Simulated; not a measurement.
Bi started on an O site in wurtzite ZnO, 96 atoms, charge 0

All numbers come from an electronic-structure code (PAW, plane waves, no spin–orbit coupling) at the single k point (¼, ¼, ¼) without its symmetry partners. The atoms were relaxed with PBEsol in a fixed cell; other functionals are single points on those atoms unless said otherwise. The valence top and gap of the host come from its small cell on a dense mesh, with the band extrema sought between the mesh points, lined up by the mean potential, PBEsol gap 0.70 eV, HSE06 (atoms relaxed with HSE06) gap 2.53 eV.

Cell: a = 9.690 Å, b = 11.189 Å, c = 10.429 Å, α = 90.00°, β = 90.00°, γ = 90.00°.

Nearest atoms after relaxation, from the placed atom (for vacancies from the middle of the vacant sites): Zn at 2.52 Å, Zn at 2.55 Å, Zn at 2.56 Å, Zn at 2.57 Å, O at 3.19 Å, O at 3.25 Å, O at 3.26 Å, O at 3.29 Å.

Chemical potentials μ are those of reference phases of the elements at zero temperature by the same functional (the usual solids, diamond for C, grey Sn, and the molecules H2, N2, O2, F2, Cl2, Br2 and S8).

```
                      functional  E(defect) − E(host) − Σ nμ + q·E_VBM (eV)  monopole (eV)  alignment (eV)  formation energy at E_F = VBM (eV)  moment (μB)                wall time, shared host
                          PBEsol                                       7.19           0.00            0.00                                7.19          1.0     12 s on NVIDIA GB200 (relaxation)
HSE06 (atoms relaxed with HSE06)                                       8.10           0.00            0.00                                8.10          1.0  2.4 min on NVIDIA GB200 (relaxation)
```

HSE06 (atoms relaxed with HSE06) one-electron levels near the gap (the ten most localised at most), from the host's valence top:

| level (eV) | spin | filling | atoms sharing it | element of the atom with most weight |
| --- | --- | --- | --- | --- |
| -0.28 | up | 1.00 | 66.4 | spread |
| -0.27 | down | 1.00 | 64.4 | spread |
| -0.04 | up | 1.00 | 66.4 | spread |
| 0.03 | up | 1.00 | 63.3 | spread |
| 0.04 | down | 1.00 | 64.8 | spread |
| 1.56 | up | 1.00 | 5.8 | Bi |
| 1.64 | up | 1.00 | 6.6 | Bi |
| 1.74 | up | 1.00 | 5.9 | Bi |
| 1.83 | down | 1.00 | 6.8 | Bi |
| 1.90 | down | 1.00 | 5.9 | Bi |

The charge may sit partly in a band of the host, at the cell's one k point and not at the band edge; then the formation energy is too high and the charge correction doesn't apply as it stands.

PBEsol tends to spread a hole over several anions where a hybrid would trap it on one, and single points on PBEsol atoms lack that distortion.

All elements are taken at their own reference at once; growth conditions shift these energies, within the limits that competing phases set.

One k point and a cell of this size can leave errors of several tenths of an eV in such numbers.
